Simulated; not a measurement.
Two free-standing sheets computed with a plane-wave code: ZnS (honeycomb monolayer, relaxed with r2SCAN, a = 3.851 Å); ZrSe2 (1T monolayer, relaxed with r2SCAN, a = 3.811 Å). Levels count from the vacuum; they are Kohn-Sham or hybrid levels of free sheets, without interface dipoles, strain from stacking or quasiparticle shifts. The cells were built from prototypes, so some may not be known phases; spin polarisation is off.

```csv
level,ZnS valence top (eV),ZnS conduction bottom (eV),ZrSe2 valence top (eV),ZrSe2 conduction bottom (eV)
PBE,-5.99,-3.34,-5.67,-5.08
r2SCAN,-6.20,-2.99,-6.02,-5.11
HSE06,-6.64,-2.71,-6.22,-4.97
PBE0,-7.01,-2.38,-6.54,-4.64
```

**Work out the band offsets of the pair with HSE06.** Valence offset: -6.22 − (-6.64) = 0.42 eV, with ZrSe2 on top. Conduction offset: |-2.71 − (-4.97)| = 2.26 eV, with ZrSe2 lower.

**Which type of alignment is that, and where do carriers collect?** Type I: both edges of ZrSe2 lie inside the gap of ZnS, so electrons and holes collect in ZrSe2. All levels in the table give this type.

**What is the lattice mismatch?** (3.811 − 3.851)/3.851 = -1.0 %, small enough for a commensurate stack with little strain.

**Do the edges of ZnS straddle the water redox levels at pH 0, −4.44 and −5.67 eV?** The conduction bottom, -2.71 eV, lies 1.73 eV above H⁺/H₂, and the valence top, -6.64 eV, 0.97 eV below O₂/H₂O: yes, before overpotentials and solvation.

Spin-orbit coupling is left out.

The meshes of the hybrids are coarse, so their gaps aren't converged to the digits shown.

Time and hardware: 12 timed runs behind this (inputs of 2 to 3 atoms) took 5.5 to 57 s of wall time each (median 32 s), on 2 threads of AMD EPYC 7R13 (Zen 3), plus one NVIDIA H100 GPU for 8 of the runs. For example: PBE band structure (2 runs), 5.5 to 5.9 s each on 2 threads; HSE06 single point (2 runs), 45 to 57 s each on one NVIDIA H100 GPU, with 2 threads. This isn't a like-for-like benchmark. The hosts were shared, so the times are rough. The program was a development build.
